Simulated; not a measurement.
Theory: DFT PBE, scalar-relativistic, plane waves, PAW. Settings: cutoff 420 eV, Γ-centred meshes spaced at most about 0.3 Å⁻¹, and about 0.25 Å⁻¹ or finer for metals (2π included), Gaussian smearing. No spin polarisation.

These are static total energies at zero pressure.

Compare these two cells of Zn2As, each relaxed at this level.

A.

```
Zn As
1.0
     5.55026    0.00000    0.00000
     0.00000    5.55026    0.00000
     0.00000    0.00000    5.55026
Zn As
4 2
Cartesian
  1.3876 1.3876 1.3876
  4.1627 4.1627 1.3876
  4.1627 1.3876 4.1627
  1.3876 4.1627 4.1627
  0.0000 0.0000 0.0000
  2.7751 2.7751 2.7751
```

B.

```
Zn As
1.0
     4.39762    0.00000    0.00000
    -2.19881    3.80845    0.00000
     0.00000    0.00000    3.18431
Zn As
2 1
Cartesian
  0.0000 2.5390 1.5922
  2.1988 1.2695 1.5922
  0.0000 0.0000 0.0000
```

Task: Which is lower in energy, and by how much?

Result: B is lower, by 11 meV/atom. A has the cuprite type, space group Pn-3m (No. 224), 28.5 Å³/atom and no gap on its mesh; B has space group P6/mmm (No. 191), 17.8 Å³/atom and no gap. Counting As atoms around Zn (those within 1.25 times the shortest such distance or 1.15 times the sum of covalent radii; the shortest distance is added where it is long for a bond), A has Zn 2 and B has Zn 6 from 3.0 Å. The denser one is the lower, and pressure would at first widen the difference. Even the lower one lies +0.25 eV/atom against the reference forms of the elements (uncorrected), so neither is stable at this level. In A, around Zn lie 2 As at 2.40 Å; around As lie 4 Zn at 2.40 Å. In B, Zn is surrounded by 3 Zn at 2.54 Å, 6 As at 3.00 Å and 2 Zn at 3.18 Å; around As lie 12 Zn at 3.00 Å and 2 As at 3.18 Å. Both come from invented guesses. The lowest form computed isn't among them: it has space group P6_3/mmc (No. 194), 19.6 Å³/atom and lies 224 meV/atom below the best shown.

For metals, differences of a few meV/atom aren't resolved. In P6/mmm an odd number of electrons in the primitive cell allows no gap without spin; a larger cell or a magnetic state could open one. Cells relaxed within their symmetry can be saddle points. Some candidate types were left out of the draw beforehand, so a known form may be missing.
